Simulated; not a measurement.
An input:

```yaml
crystal:
  lattice:
    - [2.5082240165, 0.0, 0.0]
    - [0.0, 2.5082240165, 0.0]
    - [0.0, 0.0, 2.5082240165]
  atoms:
    - { symbol: Ir, position: [0.0, 0.0, 0.0] }
hamiltonian:
  xc: pbesol
  pseudopotentials:
    kind: paw
    paw:
      Ir: "pseudopotentials/Ir.paw"
basis:
  ecutwfc: 420
  fft_grid_basis: typed
kpoints:
  mp_grid: { grid: [14, 14, 14], shift: [0, 0, 0] }
magnetization:
  spin_polarized: false
scf:
  occupations: { method: fermi_dirac, width: 0.1 }
  lower_state_search: "off"
output:
  stress: true
```

and its output:

```
Warning: the record states the generating functional pbe (its physics header spells it `PBE`), which answers neither for hamiltonian.xc's functional nor for the pbesol family's — results may be inconsistent (PPs are generated against a specific XC)
Engine: dft, aarch64-unknown-linux-gnu
Pseudopotentials: kind: paw
Pseudopotential: Ir, paw, valence charge 17, recommended cutoff 420 eV (normal) 
Functional definition: PBEsol
  exchange = pbesol_x
  correlation = pbesol_c
Crystal: 1 atoms, lattice volume = 15.780 Å³
Basis set: ecut = 420 eV, 305 PW (Γ)
Bands: 13, of which v1, the nominal top of the filled ones, is band 9 counted from 1 (8 counted from 0)
Symmetry: 48 space group operations
Space group: Pm-3m (ITA 221), of the structure as read, at distance tolerance 2.5e-5 Å
k-points: 120 of 2744
Non-local potential: Ir, projectors of the file, l = 0: 3, l = 1: 2, l = 2: 2, l = 3: 1
PAW form: soft (Blöchl's): semilocal exchange-correlation on the pseudo side does not see the compensation charge
PAW frozen core: Ir, regenerated for the run's functional, and the local potential with it (the file was generated under x = pbe(κ = 0.804, μ = 0.2195149727645171), c = pbe(β = 0.06672455060314922))
PAW one-centre angular grid: Ir, 590 points (default); XC on 64 Gauss nodes
Initial density: superposition of atomic densities (neutral atoms: chi_scale 0, normalization atom), corrected by the library's trained network
Initial wavefunctions: pseudopotential atomic-orbital guess
Functional: x = pbesol(κ = 0.804, μ = 0.12345679012345678), c = pbesol(β = 0.046)
SCF iter   1: F=—  HF=-11797.939565 eV  |F-HF|=—  |Δ(HF+E_count)|=         —  Δρ=5.60e-3  dr2=4.27e-3  ethr=1.77e-3  ⟨swp⟩=5.0  Hψ=8183  notcnv=0
SCF iter   2: F=—  HF=-11797.938646 eV  |F-HF|=—  |Δ(HF+E_count)|=   9.19e-4  Δρ=2.52e-3  dr2=8.54e-4  ethr=2.51e-5  ⟨swp⟩=1.6  Hψ=2794  notcnv=0
SCF iter   3: F=—  HF=-11797.938576 eV  |F-HF|=—  |Δ(HF+E_count)|=   7.01e-5  Δρ=3.55e-4  dr2=1.16e-5  ethr=5.02e-6  ⟨swp⟩=2.0  Hψ=2056  notcnv=0
SCF iter   4: F=—  HF=-11797.938588 eV  |F-HF|=—  |Δ(HF+E_count)|=   1.22e-5  Δρ=4.51e-5  dr2=1.27e-7  ethr=6.84e-8  ⟨swp⟩=2.2  Hψ=2049  notcnv=0
iter 5 did not close the SCF: its close was put off for the readings that it lacked (scf_convergence_deferred on its scf_iter line)
SCF iter   5: F=-11797.938588 eV  HF=-11797.938588 eV  |F-HF|=1.62e-9  |Δ(HF+E_count)|=   8.80e-8  Δρ=6.72e-6  dr2=3.02e-9  ethr=7.46e-10  ⟨swp⟩=2.6  Hψ=2379  notcnv=0
SCF iter   6: F=-11797.938588 eV  HF=-11797.938588 eV  |F-HF|=1.09e-11  |Δ(HF+E_count)|=  7.00e-10  Δρ=2.43e-7  dr2=1.87e-12  ethr=1.78e-11  ⟨swp⟩=1.8  Hψ=4523  notcnv=0
SCF 1 converged in 6 iterations: F = -11797.938588 eV  dr2 = 1.87e-12
SCF converged after 6 iterations
Free energy (F): -11797.938588 eV
Harris-Foulkes:  -11797.938588 eV  (|F-HF|=1.09e-11)
Internal energy: -11797.896257 eV  (E = F + TS)
E sigma→0 (E₀):  -11797.917423 eV
Entropy (-TS):   -0.042332 eV (-42.332 meV/atom)
Fermi energy:    22.166084 eV
--- Per-component energies (eV) ---
  E_band       = -135.482953
  E_kinetic    = 624.067536
  E_local      = -1279.196273  (includes V_loc(G=0)·N_el)
  E_nonlocal   = 78.027366
  E_hartree    = 488.113252
  E_xc         = -265.948725
  E_vxc        = -298.980808  (∫ρ·V_xc dr)
  E_paw        = -9089.486335  (= ΣΔE_a)
  E_vpaw       = -235.627339  (= ΣTr[D̂ρ^β])
  E_aug_tail   = 0.000062  (compensation charges beyond the density's cutoff)
  E_ewald      = -2353.738425
  E_core_change = 0.265285  (= ΣΔE_core)
  E_smearing   = -0.042332  (= −TS)
  E_closure    = 0.000000  (closes the sum)
  Σ components = -11797.938588   (vs F -11797.938588, Δ=0.00e0)
--- Stress (GPa, compression-positive) ---
       11.816724       0.000000       0.000000
       -0.000000      11.816724       0.000000
        0.000000       0.000000      11.816724
  P = ⅓ Tr σ = 11.8167 GPa (118.167 kbar)
```

Time and hardware: the PBEsol equation of state behind this took 0.98 s on 2 threads (processor not recorded). The program was a development build.
